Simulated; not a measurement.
TiAu2: convergence with n extra bands

Crystal: TiAu2.

```
CELL_PARAMETERS angstrom
3.14136 0.00000 0.00000
-1.57068 2.72049 0.00000
0.00000 0.00000 6.71679
ATOMIC_POSITIONS crystal
Ti 0.00000 0.00000 0.00000
Au 0.33333 0.66667 0.29933
Au 0.66667 0.33333 0.70067
```

The cell was built by a generator and needn't be a form met in nature.

```yaml
Program: an electronic-structure code
Task: convergence study
Functional: r2SCAN
Potentials_or_basis: built-in PAW
Cutoff: "500 eV (not typed: the program's choice for these potentials)"
k_mesh: 8 × 8 × 4
Occupations: gaussian, width 0.1 eV
Spin: no spin polarisation
```

These are the settings of the first run; the series varies n extra bands, with any setting tied to it.

Hardware: 2 threads of Arm Neoverse V1, on a shared host.

```tsv
n extra bands	energy less the tightest run, at zero smearing (meV/atom)	SCF cycles	CPU time (s)	peak memory (GiB)
1	0.00	9	8.3	0.48
2	0.00	9	7.6	0.48
4	0.00	9	7.8	0.48
8	0.00	9	8.4	0.49
16	0.00	9	9.7	0.49
32	0.00	9	12	0.51
```

Against the tightest run, the energy stays within 1 meV/atom from 1 on. The tightest run that finished is the yardstick and may itself not be fully converged.

 Spin-orbit coupling is left out, which matters for the levels of Au.
